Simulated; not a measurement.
Two free-standing sheets computed with a plane-wave code: CaO (honeycomb monolayer, relaxed with r2SCAN, a = 3.760 Å); ZrSe₂ (1T monolayer, relaxed with r2SCAN, a = 3.811 Å). These are one-electron levels of isolated sheets against the vacuum level; interface dipoles and quasiparticle corrections are left out. All cells are spin-unpolarised, without nuclear motion, and some may be hypothetical.

```json
{"level": "PBE", "CaO valence top (eV)": "-4.30", "CaO conduction bottom (eV)": "-1.72", "ZrSe2 valence top (eV)": "-5.67", "ZrSe2 conduction bottom (eV)": "-5.08"}
{"level": "r2SCAN", "CaO valence top (eV)": "-4.50", "CaO conduction bottom (eV)": "-1.40", "ZrSe2 valence top (eV)": "-6.02", "ZrSe2 conduction bottom (eV)": "-5.11"}
{"level": "HSE06", "CaO valence top (eV)": "-5.24", "CaO conduction bottom (eV)": "-1.41", "ZrSe2 valence top (eV)": "-6.22", "ZrSe2 conduction bottom (eV)": "-4.97"}
{"level": "PBE0", "CaO valence top (eV)": "-5.65", "CaO conduction bottom (eV)": "-1.10", "ZrSe2 valence top (eV)": "-6.54", "ZrSe2 conduction bottom (eV)": "-4.64"}
```

(1) Work out the band offsets of the pair with HSE06.

(2) Which type of alignment is that, and where do carriers collect?

(3) What is the lattice mismatch?

(4) Do the edges of CaO straddle the water redox levels at pH 0, −4.44 and −5.67 eV?

Answers

(1) Valence offset: -5.24 − (-6.22) = 0.98 eV, with CaO on top. Conduction offset: |-1.41 − (-4.97)| = 3.56 eV, with ZrSe₂ lower.

(2) Type II: holes collect in CaO and electrons in ZrSe₂, across an interlayer gap of -4.97 − (-5.24) = 0.27 eV. The levels disagree: PBE type III, r2SCAN type III, HSE06 type II, PBE0 type II.

(3) (3.811 − 3.760)/3.760 = +1.4 %, small enough for a commensurate stack with little strain.

(4) The conduction bottom, -1.41 eV, lies 3.03 eV above H⁺/H₂, and the valence top, -5.24 eV, 0.43 eV above O₂/H₂O: no.

Spin-orbit coupling is left out.

The meshes of the hybrids are coarse, so their gaps aren't converged to the digits shown.

For some runs the program warns that the potential is rough where the density is thin, which bears on empty states near the vacuum.

Wall time of the runs with 2 to 3 atoms in the input: PBE band structure (2 runs), 5.2 to 5.9 s each on 2 threads; r2SCAN relaxation (2 runs), 5.6 to 13 s each on one NVIDIA H100 GPU, with 2 threads; r2SCAN single point (2 runs), 8.7 to 12 s each on 2 threads; PBE relaxation (2 runs), 6.3 to 42 s each on one NVIDIA H100 GPU, with 2 threads; PBE0 single point (2 runs), 13 to 55 s each on one NVIDIA H100 GPU, with 2 threads; HSE06 single point (2 runs), 17 to 57 s each on one NVIDIA H100 GPU, with 2 threads. They ran on 2 threads of AMD EPYC 7R13 (Zen 3), plus one NVIDIA H100 GPU for 8 of the runs. Each time covers all that its run computed. The hosts were shared, and the program was a development build.
